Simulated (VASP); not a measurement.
PtS:

```xyz
2
Lattice="0.0000 2.8954 2.8954 2.8954 0.0000 2.8954 2.8954 2.8954 0.0000" Properties=species:S:1:pos:R:3 pbc="T T T"
Pt    0.0000    0.0000    0.0000
S     1.4477    1.4477    1.4477
```

The cell comes from a database or a generator and needn't be the stable form of this composition.

Base run:

| Quantity | Value |
| --- | --- |
| Program | VASP 6.6.1 |
| Functional | r2SCAN |
| Potentials or basis | VASP PAW PBE potentials, release 64 (Pt, S) |
| Cutoff | 520 eV |
| k mesh | 6 × 6 × 6 |
| Occupations | gaussian, width 0.05 eV |
| Spin | collinear spin, ferromagnetic start |
| Starting moments | [0.5, 0.0] μB |
| Fixed moment | 1 μB |
| Hubbard terms | Pt d U = 8 eV |

Its results: pressure -17.2 GPa; net moment 1.00 μB per cell; site moments Pt +0.69; S +0.25 μB.

**Question.** The run is repeated on the same cell with these changes: fixed moment from 1 μB to none; further incar settings from ALGO = Normal; EDIFF = 1e-06; NBANDS = 19 to ALGO = Normal; EDIFF = 1e-06. What comes out?

**Answer.** Pressure -18.8 GPa; net moment 0.38 μB per cell; site moments Pt +0.25; S +0.10 μB.

Caveats: the PAW data sets were made with another functional, which shifts forces and pressure a little; the total moment is fixed, so each spin has its own Fermi level (some runs).

Time and hardware: of two timed runs behind this (r2SCAN+U single point; inputs of 2 atoms), the shorter needed 66 s of wall time and the longer 76 s, on one MPI rank of Intel Xeon Platinum 8559C (Emerald Rapids). Launch command: `mpirun -np 1 vasp_std > vasp.out`. The hosts were shared with other jobs, which can slow a run.
